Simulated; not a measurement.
**Calculated gradients around a point defect for MoS2 with oxygen replacing S**

Defect: oxygen replacing S, neutral cell, 36 atoms; a supercell of MoS2 (space group P6_3/mmc) built from an entry of the Crystallography Open Database (COD), with the ions relaxed around the defect (PBE).

```cif
data_structure
_symmetry_space_group_name_H-M 'P 1'
_symmetry_Int_Tables_number 1
_cell_length_a 9.5070
_cell_length_b 6.3380
_cell_length_c 12.3240
_cell_angle_alpha 90.000
_cell_angle_beta 90.000
_cell_angle_gamma 120.000
_cell_volume 643.10
loop_
_atom_site_label
_atom_site_type_symbol
_atom_site_fract_x
_atom_site_fract_y
_atom_site_fract_z
_atom_site_occupancy
Mo1 Mo 0.11102 0.33328 0.24951 1
Mo2 Mo 0.11108 0.83334 0.25004 1
Mo3 Mo 0.44429 0.33326 0.25004 1
Mo4 Mo 0.44426 0.83319 0.25001 1
Mo5 Mo 0.77776 0.33329 0.25001 1
Mo6 Mo 0.77775 0.83338 0.24999 1
Mo7 Mo 0.21872 0.17265 0.74908 1
Mo8 Mo 0.21820 0.65500 0.74910 1
Mo9 Mo 0.55408 0.16463 0.74572 1
Mo10 Mo 0.55550 0.66749 0.74658 1
Mo11 Mo 0.89758 0.17323 0.74938 1
Mo12 Mo 0.88980 0.66729 0.74778 1
O13 O 0.11110 0.33320 0.66023 1
S14 S 0.11193 0.83407 0.62174 1
S15 S 0.44012 0.33317 0.62021 1
S16 S 0.43904 0.82612 0.62015 1
S17 S 0.78207 0.33329 0.62100 1
S18 S 0.78269 0.84028 0.62123 1
S19 S 0.22236 0.16637 0.12316 1
S20 S 0.22232 0.66718 0.12316 1
S21 S 0.55546 0.16663 0.12330 1
S22 S 0.55546 0.66660 0.12324 1
S23 S 0.88845 0.16638 0.12313 1
S24 S 0.88882 0.66661 0.12320 1
S25 S 0.11184 0.33380 0.88270 1
S26 S 0.11420 0.83570 0.87360 1
S27 S 0.44368 0.33195 0.87274 1
S28 S 0.44271 0.83276 0.87291 1
S29 S 0.77674 0.33011 0.87317 1
S30 S 0.77812 0.83601 0.87375 1
S31 S 0.22179 0.16699 0.37669 1
S32 S 0.22177 0.66572 0.37667 1
S33 S 0.55544 0.16655 0.37670 1
S34 S 0.55546 0.66666 0.37671 1
S35 S 0.88944 0.16709 0.37664 1
S36 S 0.88893 0.66673 0.37673 1
```

Atom numbers follow the list; atoms alike are taken as one site, whose name carries the number of the first.

The defect sits at fractional position (0.1111, 0.3332, 0.6602).

Level of theory: DFT, r2SCAN, plane waves and PAW, scalar-relativistic, 500 eV cutoff, Γ-centred 3×4×2 k-points, Fermi–Dirac smearing 0.01 eV.

V_zz is the principal component of the electric field gradient with the largest magnitude, η = (V_xx − V_yy)/V_zz and C_Q = eQV_zz/h.

Moments used: Q(17O) = -25.58 mb; Q(95Mo) = -22.00 mb; Q(33S) = -69.40 mb.

The last gradient column comes from a run on the pure host: its own cell of 6 atoms at the same lattice, r2SCAN, 12×12×3 k-points, ions relaxed with PBE. Small differences can come from the two k-meshes. The host run has forces up to 0.2 eV/Å, so its positions are off equilibrium and its gradients hang on them.

(1) What gradients do the nuclei at and around the defect feel?

Answers

(1) The run is not spin-polarised.

| site | atoms alike | distance (Å) | V_zz (10²¹ V/m²) | η | C_Q (MHz) | V_zz (η) in the pure host |
| --- | --- | --- | --- | --- | --- | --- |
| O | 1 | 0.00 | -5.64 | 0.01 | 3.49 | S -5.38 (0.00) |
| Mo11 | 1 | 2.07 | -7.36 | 0.08 | 3.92 | -7.71 (0.00) |
| Mo8 | 1 | 2.08 | -7.11 | 0.11 | 3.78 | -7.71 (0.00) |
| Mo7 | 1 | 2.08 | -7.10 | 0.09 | 3.78 | -7.71 (0.00) |
| S25 | 1 | 2.74 | -5.91 | 0.00 | 9.92 | -5.38 (0.00) |
| S16 | 1 | 3.16 | -5.07 | 0.21 | 8.51 | -5.38 (0.00) |
| S18 | 1 | 3.16 | -5.18 | 0.21 | 8.69 | -5.38 (0.00) |
| S17 | 1 | 3.17 | -5.15 | 0.23 | 8.64 | -5.38 (0.00) |
| S15 | 1 | 3.17 | -5.08 | 0.23 | 8.52 | -5.38 (0.00) |
| S14 | 1 | 3.20 | -4.95 | 0.34 | 8.30 | -5.38 (0.00) |
| Mo10 | 1 | 3.81 | -7.64 | 0.14 | 4.06 | -7.71 (0.00) |
| Mo5 | 1 | 5.97 | -7.69 | 0.00 | 4.09 | -7.71 (0.00) |
| S21 | 1 | 7.48 | -5.39 | 0.01 | 9.05 | -5.38 (0.00) |

The nearest sites are listed, then the nearest (where missing) and the farthest of each element, and those where the tensor moves most: 13 of 33 sites, with |V_zz| up to 7.73 on the others.

Against the pure host, among the host's own atoms, the gradient tensor moves most on S14 at 3.20 Å, by 1.06 along its most changed direction (V_zz from -5.38 to -4.95); on S21, the farthest listed (7.48 Å), it moves by 0.03.

The impurity has 3 Mo at 2.07–2.08 Å. It stands 0.5 Å off the host's site.

The defect repeats with the cell of 36 atoms, so it feels its images. S14 and S21 lie about as near to a second image as to the first, so V_zz and η there (zeros too) aren't those beside a lone defect. The shape of the repeated cell lowers the symmetry of the defect's site from 3m to 1, so η and the spread among like neighbours partly reflect the cell. Without spin–orbit coupling (the program notes it for Mo) the gradients can shift by some per cent, and by up to a factor of two as the program warns. At these positions the forces reach 0.2 eV/Å with r2SCAN.

Of two timed runs behind this (inputs of 6 to 36 atoms), the shorter took 2.5 min of wall time and the longer 3 min, on 1 to 4 threads of Arm Neoverse N1 or Arm Neoverse V1. Launch command of the longer: `dft run input.yaml --threads 4 --pin off --max-ram 8192MiB --backend cpu --events-out ev --progress --plain --runs-dir out`. The machines were shared with other jobs. The program was a development build.
